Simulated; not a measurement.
# BAs: a single-point run

Wanted: a converged single-point run for BAs, and a check of what comes out. The structure is shown as the input types it. The cell is built on a prototype (rocksalt) and needn't be the phase found in nature.

Computed with an electronic-structure code (density functional or hybrid calculation with the settings of its input, plane waves (as first typed), unless a step's input says otherwise).

6 further runs of the same task are left out: 1 for a known fault of the program, 5 that didn't finish.

**1. The system as given**

The structure is cubic, space group Fm-3m (No. 225). Conventional cell: a = 4.611 Å, b = 4.611 Å, c = 4.611 Å, α = 90.00°, β = 90.00°, γ = 90.00°. B (site symmetry m-3m) is surrounded by 6 As at 2.31 Å. As (site symmetry m-3m) has 6 B at 2.31 Å as nearest neighbours.

Coordinates:

```
CELL_PARAMETERS angstrom
0.00000 2.30529 2.30529
2.30529 0.00000 2.30529
2.30529 2.30529 0.00000
ATOMIC_POSITIONS crystal
B 0.00000 0.00000 0.00000
As 0.50000 0.50000 0.50000
```

**2. Input and run**

Contents of input.yaml:

```yaml
crystal:
  lattice:
    - [0.0, 2.3052873216, 2.3052873216]
    - [2.3052873216, 0.0, 2.3052873216]
    - [2.3052873216, 2.3052873216, 0.0]
  atoms:
    - { symbol: B, position: [0.0, 0.0, 0.0] }
    - { symbol: As, position: [0.5, 0.5, 0.5] }
kpoints:
  mp_grid: { grid: [6, 6, 6] }
hamiltonian:
  xc: pbe
scf:
  occupations: { method: gaussian, width: 1.5 }
  n_extra_bands: 4
output:
  forces: true
  stress: true
  eigenvalues: true
```

On the command line:

```sh
dft run input.yaml --threads 4 --pin off --max-ram 3686MiB --backend cpu --events-out ev --progress --plain --runs-dir out
```

What happens when this is run?

The program finished normally. Convergence says nothing about whether the input makes sense.

The suspect setting: scf.occupations.method is gaussian; scf.occupations.width is 1.5. Occupations are smeared over electronvolts, wider than many features of the bands.

To check: set scf.occupations.method to fermi_dirac and scf.occupations.width to 0.02.

Of two timed runs behind this (inputs of 2 atoms), the shorter took 0.89 s of wall time and the longer 0.91 s, on 4 threads (processor not recorded). Of these: PBE single point, 0.91 s. The program was a development build.
